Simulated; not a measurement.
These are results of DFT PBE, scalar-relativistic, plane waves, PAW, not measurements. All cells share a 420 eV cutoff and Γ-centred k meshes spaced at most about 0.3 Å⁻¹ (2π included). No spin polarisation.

Temperature and zero-point effects are left out.

Compare these two cells of Ba2SrP2, each relaxed at this level.

A.

```cif
data_structure
_symmetry_space_group_name_H-M 'P2_1/m'
_symmetry_Int_Tables_number 11
_cell_length_a 8.4905
_cell_length_b 4.7564
_cell_length_c 9.5568
_cell_angle_alpha 90.000
_cell_angle_beta 93.770
_cell_angle_gamma 90.000
_cell_volume 385.11
loop_
_atom_site_label
_atom_site_type_symbol
_atom_site_symmetry_multiplicity
_atom_site_Wyckoff_symbol
_atom_site_fract_x
_atom_site_fract_y
_atom_site_fract_z
_atom_site_occupancy
Ba1 Ba 2 e 0.62150 0.25000 0.88064 1
Ba2 Ba 2 e 0.78802 0.75000 0.43041 1
Sr1 Sr 2 e 0.99727 0.75000 0.82972 1
P1 P 2 e 0.76381 0.75000 0.07187 1
P2 P 2 e 0.84550 0.25000 0.63457 1
```

B.

```cif
data_structure
_symmetry_space_group_name_H-M 'Iba2'
_symmetry_Int_Tables_number 45
_cell_length_a 8.1498
_cell_length_b 11.9300
_cell_length_c 7.6307
_cell_angle_alpha 90.000
_cell_angle_beta 90.000
_cell_angle_gamma 90.000
_cell_volume 741.92
loop_
_atom_site_label
_atom_site_type_symbol
_atom_site_symmetry_multiplicity
_atom_site_Wyckoff_symbol
_atom_site_fract_x
_atom_site_fract_y
_atom_site_fract_z
_atom_site_occupancy
Ba1 Ba 8 c 0.61886 0.85126 0.44372 1
Sr1 Sr 4 a 0.00000 0.00000 0.28014 1
P1 P 8 c 0.24310 0.89146 0.54124 1
```

**Question.** Which is lower in energy, and by how much?

**Answer.** B is lower, by 8 meV/atom. A has space group P2_1/m (No. 11), 38.5 Å³/atom and a gap of 0.94 eV on its mesh; B has space group Iba2 (No. 45), 37.1 Å³/atom and a gap of 1.22 eV. Counting P atoms around Ba and Sr (those within 1.25 times the shortest such distance or 1.15 times the sum of covalent radii), A has Ba 4, Sr 5 and B has Ba 4, Sr 4. The denser one is the lower, and pressure would at first widen the difference. In A, Ba on its first site is surrounded by 4 P at 3.12–3.33 Å, 2 Ba at 3.97 Å and 3 Sr at 4.03–4.12 Å; Sr has 5 P at 3.14–3.24 Å, 6 Ba at 3.97–4.12 Å and 2 Sr at 4.03 Å; P on its first site is surrounded by 3 Sr at 3.14–3.23 Å and 4 Ba at 3.19–3.42 Å; 2 more sites not described. In B, Ba is surrounded by 4 P at 3.16–3.35 Å, 1 Sr at 3.79 Å, 3 Ba at 4.04–4.28 Å and 2 Sr at 4.40–4.48 Å; Sr has 4 P at 2.99–3.09 Å, 2 Ba at 3.79 Å, 2 Sr at 3.82 Å and 4 Ba at 4.40–4.48 Å; around P lie 2 Sr at 2.99–3.09 Å and 4 Ba at 3.16–3.35 Å. Origin: A and B, each invented, then shaken at random and relaxed again.

Kohn–Sham gaps at this level usually fall short of measured ones. Cells relaxed within their symmetry can be saddle points.
